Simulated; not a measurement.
input.yaml

```yaml
crystal:
  lattice:
    - [-1.6097559031, 1.6097559031, 1.6097559031]
    - [1.6097559031, -1.6097559031, 1.6097559031]
    - [1.6097559031, 1.6097559031, -1.6097559031]
  atoms:
    - { symbol: Ga, position: [0.0, 0.0, 0.0] }
hamiltonian:
  xc: lda
  pseudopotentials:
    kind: paw
    paw:
      Ga: "pseudopotentials/Ga.paw"
basis:
  ecutwfc: 420
  fft_grid_basis: typed
kpoints:
  mp_grid: { grid: [15, 15, 15], shift: [0, 0, 0] }
magnetization:
  spin_polarized: false
scf:
  occupations: { method: fermi_dirac, width: 0.1 }
  lower_state_search: "off"
output:
  stress: true
```

and its output:

```
Warning: the record states the generating functional pbe (its physics header spells it `PBE`), which answers neither for hamiltonian.xc's functional nor for the lda family's — results may be inconsistent (PPs are generated against a specific XC)
Engine: dft, aarch64-unknown-linux-gnu
Pseudopotentials: kind: paw
Pseudopotential: Ga, paw, valence charge 13, recommended cutoff 420 eV (normal) 
Functional definition: SPW92
  exchange = slater_x
  correlation = pw_c
Crystal: 1 atoms, lattice volume = 16.686 Å³
Basis set: ecut = 420 eV, 321 PW (Γ)
Bands: 11, of which v1, the nominal top of the filled ones, is band 7 counted from 1 (6 counted from 0)
Symmetry: 48 space group operations
Space group: Im-3m (ITA 229), of the structure as read, at distance tolerance 2.6e-5 Å
k-points: 120 of 3375
Non-local potential: Ga, projectors of the file, l = 0: 2, l = 1: 2, l = 2: 3, l = 3: 1
PAW form: soft (Blöchl's): semilocal exchange-correlation on the pseudo side does not see the compensation charge
PAW frozen core: Ga, regenerated for the run's functional, and the local potential with it (the file was generated under x = pbe(κ = 0.804, μ = 0.2195149727645171), c = pbe(β = 0.06672455060314922))
PAW one-centre angular grid: Ga, 590 points (default); XC on 64 Gauss nodes
Initial density: superposition of atomic densities (neutral atoms: chi_scale 0, normalization atom), corrected by the library's trained network
Initial wavefunctions: pseudopotential atomic-orbital guess
Functional: x = slater, c = lda
SCF iter   1: F=—  HF=-3706.913287 eV  |F-HF|=—  |Δ(HF+E_count)|=         —  Δρ=5.63e-3  dr2=1.92e-3  ethr=1.77e-3  ⟨swp⟩=5.0  Hψ=7767  notcnv=0
SCF iter   2: F=—  HF=-3706.912451 eV  |F-HF|=—  |Δ(HF+E_count)|=   8.36e-4  Δρ=2.68e-3  dr2=4.20e-4  ethr=1.47e-5  ⟨swp⟩=2.0  Hψ=2879  notcnv=0
SCF iter   3: F=—  HF=-3706.912375 eV  |F-HF|=—  |Δ(HF+E_count)|=   7.54e-5  Δρ=1.00e-4  dr2=1.68e-6  ethr=3.23e-6  ⟨swp⟩=2.0  Hψ=2032  notcnv=0
SCF iter   4: F=—  HF=-3706.912377 eV  |F-HF|=—  |Δ(HF+E_count)|=   1.37e-6  Δρ=1.43e-4  dr2=1.63e-6  ethr=1.29e-8  ⟨swp⟩=2.0  Hψ=2070  notcnv=0
iter 5 did not close the SCF: its close was put off for the readings that it lacked (scf_convergence_deferred on its scf_iter line)
SCF iter   5: F=-3706.912375 eV  HF=-3706.912375 eV  |F-HF|=3.53e-10  |Δ(HF+E_count)|=   1.53e-6  Δρ=6.03e-6  dr2=2.27e-9  ethr=1.25e-8  ⟨swp⟩=2.0  Hψ=2012  notcnv=0
SCF iter   6: F=-3706.912375 eV  HF=-3706.912375 eV  |F-HF|=1.57e-10  |Δ(HF+E_count)|=   1.51e-9  Δρ=1.22e-6  dr2=1.23e-10  ethr=1.75e-11  ⟨swp⟩=1.5  Hψ=4053  notcnv=0
SCF 1 converged in 6 iterations: F = -3706.912375 eV  dr2 = 1.23e-10
SCF converged after 6 iterations
Free energy (F): -3706.912375 eV
Harris-Foulkes:  -3706.912375 eV  (|F-HF|=1.57e-10)
Internal energy: -3706.899753 eV  (E = F + TS)
E sigma→0 (E₀):  -3706.906064 eV
Entropy (-TS):   -0.012622 eV (-12.622 meV/atom)
Fermi energy:    11.119151 eV
--- Per-component energies (eV) ---
  E_band       = -19.796225
  E_kinetic    = 116.496870
  E_local      = -1696.247839  (includes V_loc(G=0)·N_el)
  E_nonlocal   = 423.845865
  E_hartree    = 801.689006
  E_xc         = -70.060077
  E_vxc        = -59.999858  (∫ρ·V_xc dr)
  E_paw        = -1908.953905  (= ΣΔE_a)
  E_vpaw       = -407.269794  (= ΣTr[D̂ρ^β])
  E_aug_tail   = -0.000109  (compensation charges beyond the density's cutoff)
  E_ewald      = -1375.398044
  E_core_change = 1.728480  (= ΣΔE_core)
  E_smearing   = -0.012622  (= −TS)
  E_closure    = 0.000000  (closes the sum)
  Σ components = -3706.912375   (vs F -3706.912375, Δ=0.00e0)
--- Stress (GPa, compression-positive) ---
        2.743569       0.000000       0.000000
        0.000000       2.743569      -0.000000
       -0.000000       0.000000       2.743569
  P = ⅓ Tr σ = 2.7436 GPa (27.436 kbar)
```

The run behind this took 0.78 s of wall time on 2 threads of Arm Neoverse V1. The host was shared with other jobs. The program was a development build.
